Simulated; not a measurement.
# Zone-centre phonons of YSb: input and output

All numbers below come from DFT PBE+D3(BJ), scalar-relativistic, plane waves, PAW.

Launched with:
```bash
dft run input.yaml --threads 1 --pin off --max-ram 2560MiB --backend cpu --events-out ev --progress --plain --runs-dir out
```

Input (bare energies are in eV):
```yaml
crystal:
  lattice:
    - [3.7519, 0.0, 0.0]
    - [0.0, 3.7519, 0.0]
    - [0.0, 0.0, 3.7519]
  atoms:
    - { symbol: "Y", position: [0.0, 0.0, 0.0] }
    - { symbol: Sb, position: [0.5, 0.5, 0.5] }
basis:
  ecutwfc: 420
kpoints:
  mp_grid: { grid: [12, 12, 12] }
hamiltonian:
  xc: pbe
  dispersion: d3bj
scf:
  occupations: { method: fermi_dirac, width: 0.15 }
output:
  eigenvalues: true
phonons:
  method: dfpt
  eigenvectors: true
```

The end of the output:
```
--- Phonons (Γ-DFPT): 2 representative perturbations + reference, on 196 of 1728 k-points (Σ response iterations 6) ---
  k mesh reduced under 8 symmetry operations, with k and −k counted as one. Each operation leaves every solved perturbation unchanged. A smaller set is not used because it would not reduce the number of displacements ...
  ASR residual: 6.280e-4 → 0.000e0 eV/Å²; symmetrization residual: 3.883e-5 eV/Å²
  pairwise dispersion correction: d3bj (s6 = 1.0, s8 = 0.7875, a1 = 0.4289, a2_bohr = 4.4407), with the weights of each atom's references fixed at the reference crystal's, and the forces and stress that the weights' published response gives ...
  ASR residual per site (eV/Å²): 6.28e-4 1.65e-5
  Γ frequencies (cm⁻¹): 0.00 0.00 0.00 118.33 118.33 118.33
  non-analytic LO–TO correction: not included (Born effective charges unavailable; polar crystals: no LO–TO splitting at Γ)
```

The run took 47 s on 1 thread of Arm Neoverse V2, on a shared host, peak memory 0.78 GiB.

The cell is the ideal cubic caesium chloride prototype; whether it is the stable structure of this composition wasn't checked. In a metal, frequencies and elastic constants depend on the k mesh and the smearing, soft modes and shear constants most.